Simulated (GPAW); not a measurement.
SnS:

```
Sn S
1.0
     2.28523   -2.75952    0.00000
     2.28523    2.75952    0.00000
     0.00000    0.00000    3.61376
Sn S
1 1
Direct
  0.00000 0.00000 0.00000
  0.50000 0.50000 0.50000
```

The cell was built by a generator and needn't be a form met in nature.

| Property | Result |
| --- | --- |
| Program | GPAW 26.7.0 |
| Task | relaxation of cell and atoms |
| Functional | RPBE |
| Potentials or basis | the program's PAW data sets (release 1.2.1) made for this functional |
| Cutoff | 600 eV |
| Basis | pw |
| k mesh | 8 × 8 × 7 |
| Occupations | fermi-dirac, width 0.05 eV |
| Spin | no spin polarisation |

At the start: pressure 1.9 GPa; volume 22.79 Å³/atom.

Question: Where does the relaxation end?

Answer: Over 17 steps the energy falls by 11.2 meV/atom and the volume is 24.83 Å³/atom (+9.0 %); space group Cmmm (No. 65, to 0.05 Å).

The path:
| step | energy change (eV) | largest force (eV/Å) | pressure (GPa) | volume (Å³) |
| --- | --- | --- | --- | --- |
| 1 | 0.0000 | 0.0000 | 1.94 | 45.58 |
| 2 | -0.0032 | 0.0000 | 1.59 | 45.85 |
| 3 | -0.0104 | 0.0000 | 0.08 | 47.15 |
| 4 | -0.0105 | 0.0000 | 0.02 | 47.21 |
| 5 | -0.0106 | 0.0000 | -0.07 | 47.31 |
| 6 | -0.0109 | 0.0000 | -0.17 | 47.47 |
| 7 | -0.0114 | 0.0000 | -0.24 | 47.66 |
| 8 | -0.0119 | 0.0000 | -0.18 | 47.77 |
| 9 | -0.0122 | 0.0000 | -0.03 | 47.78 |
| 10 | -0.0127 | 0.0000 | 0.16 | 47.76 |
| 11 | -0.0136 | 0.0000 | 0.51 | 47.82 |
| 12 | 0.0158 | 0.0000 | 3.38 | 48.84 |
| 13 | -0.0158 | 0.0000 | 0.68 | 47.90 |
| 14 | -0.0175 | 0.0000 | 0.77 | 48.09 |
| 15 | -0.0191 | 0.0000 | 0.93 | 48.88 |
| 16 | -0.0206 | 0.0000 | 0.66 | 49.00 |
| 17 | -0.0225 | 0.0000 | 0.06 | 49.66 |

Final structure:
```xyz
2
Lattice="2.1477 -3.0554 0.0000 2.1477 3.0554 0.0000 0.0000 0.0000 3.7839" Properties=species:S:1:pos:R:3 pbc="T T T"
Sn    0.0000    0.0000    0.0000
S     2.1477    0.0000    1.8919
```

Caveat: the real-space grid changes only in steps as the cell moves.

Run time: the RPBE cell relaxation behind this (2 atoms in its input) took 8.8 min on one thread of Arm Neoverse V2. The host was shared, so the time is rough.
